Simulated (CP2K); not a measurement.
TiP:

```
Ti P
1.0
     3.92487    0.00000    0.00000
     1.96243    3.39903    0.00000
     1.96243    1.13301    3.20464
Ti P
1 1
Cartesian
  3.9249 2.2660 1.6023
  1.9624 1.1330 0.8012
```

The cell was built by a generator and needn't be a form met in nature.

Base run:

```yaml
Program: CP2K 2026.2
Functional: PBEsol
Potentials_or_basis: POTENTIAL_UZH Ti GTH-PBE-q12, P GTH-PBE-q5; TZVP-MOLOPT-PBE-GTH basis
Density_cutoff: 9184 eV
k_mesh: 8 × 8 × 8
Occupations: fermi-dirac, width 0.05 eV
Spin: no spin polarisation
```

Its results: band gap on the k mesh none (metal or under the smearing width); pressure -2.1 GPa.

**Question.** The run is repeated on the same cell with these changes: functional from PBEsol to PBE. What comes out?

**Answer.** Band gap on the k mesh none (metal or under the smearing width); pressure 0.4 GPa.

PBE binds less tightly than PBEsol, so the same cell stands under more pressure.

Caveats: the basis of atomic orbitals isn't converged, which shifts pressures, moduli and gaps; the potentials were made for another functional, which shifts forces and pressure (some runs).

Wall-clock times with 2 atoms in the input: PBE single point, 31 s; PBEsol band structure, 35 s. They ran on one thread of AMD EPYC 9R45 (Zen 5). Launch command of the longer: `OMP_NUM_THREADS=1 cp2k.psmp -i tip_bands.inp -o tip_bands.out`. The times give a sense of scale, and aren't a controlled comparison. The hosts were shared with other jobs.
